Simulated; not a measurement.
LiAlH₄: vibrational free energy, entropy and heat capacity

Theory: DFT PBE, scalar-relativistic, plane waves, PAW. Cutoff 420 eV, 6×6×4 k-points (Γ-centred), fixed occupations. No spin polarisation. Phonons by linear response, acoustic sum rule imposed.

Relaxed structure:
Space group Cmcm (No. 63). a = 5.347 Å, b = 7.865 Å, c = 6.229 Å, α = 90.00°, β = 90.00°, γ = 90.00°
| atom | site | symmetry | x | y | z |
| --- | --- | --- | --- | --- | --- |
| Li | 4b | 2/m.. | 0.5000 | 0.0000 | 0.5000 |
| Al | 4c | m2m | 0.5000 | 0.6490 | 0.2500 |
| H | 8f | m.. | 0.5000 | 0.7611 | 0.4672 |
| H | 8g | ..m | 0.7500 | 0.9748 | 0.7500 |

The cell was found from a structure generator's guess, not taken from experiment. The q mesh is coarse, so values between its points are rough.

Force constants from linear response on a 2×2×1 q mesh, interpolated to a fine mesh.

Phonon density of states, in bins of 50 cm⁻¹:
| bin centre (cm⁻¹) | share of modes (%) |
| --- | --- |
| 25 | 0.2 |
| 75 | 2.6 |
| 125 | 9.9 |
| 175 | 7.3 |
| 225 | 4.9 |
| 275 | 5.5 |
| 325 | 3.0 |
| 375 | 1.2 |
| 425 | 5.0 |
| 475 | 5.3 |
| 525 | 4.7 |
| 575 | 0.5 |
| 625 | 0.9 |
| 675 | 2.5 |
| 725 | 6.1 |
| 775 | 5.2 |
| 825 | 7.7 |
| 875 | 2.1 |
| 925 | 3.3 |
| 975 | 0.0 |
| 1025 | 0.0 |
| 1075 | 0.0 |
| 1125 | 0.0 |
| 1175 | 0.0 |
| 1225 | 0.0 |
| 1275 | 0.0 |
| 1325 | 0.0 |
| 1375 | 0.0 |
| 1425 | 0.0 |
| 1475 | 0.0 |
| 1525 | 0.0 |
| 1575 | 0.0 |
| 1625 | 5.5 |
| 1675 | 4.4 |
| 1725 | 1.2 |
| 1775 | 0.5 |
| 1825 | 9.8 |
| 1875 | 0.8 |

Problem. How much zero-point energy does an atom carry?

Solution. 138.9 meV.

Problem. How large are the vibrational entropy and heat capacity at 300 K?

Solution. S = 1.52 k_B and C_V = 1.56 k_B per atom, 52 % of the Dulong–Petit value.

Problem. Tabulate them against temperature.

Solution.
```csv
T (K),F_vib (meV/atom),S (k_B/atom),C_V (k_B/atom)
100,137.8,0.37,0.61
200,132.1,0.97,1.16
300,121.3,1.52,1.56
400,106.1,2.01,1.85
500,86.9,2.44,2.07
600,64.1,2.84,2.24
700,38.1,3.19,2.37
800,9.2,3.52,2.48
900,-22.4,3.81,2.56
1000,-56.4,4.09,2.63
```

Cost: the PBE phonon run behind this needed 6.7 min of wall time on one thread of Arm Neoverse V2, with a peak memory of 1 GiB. Command: `dft run input.yaml --threads 1 --pin off --max-ram 2560MiB --backend cpu --events-out ev --progress --plain --runs-dir out`. The host was shared, so the time is rough. The program was a development build.
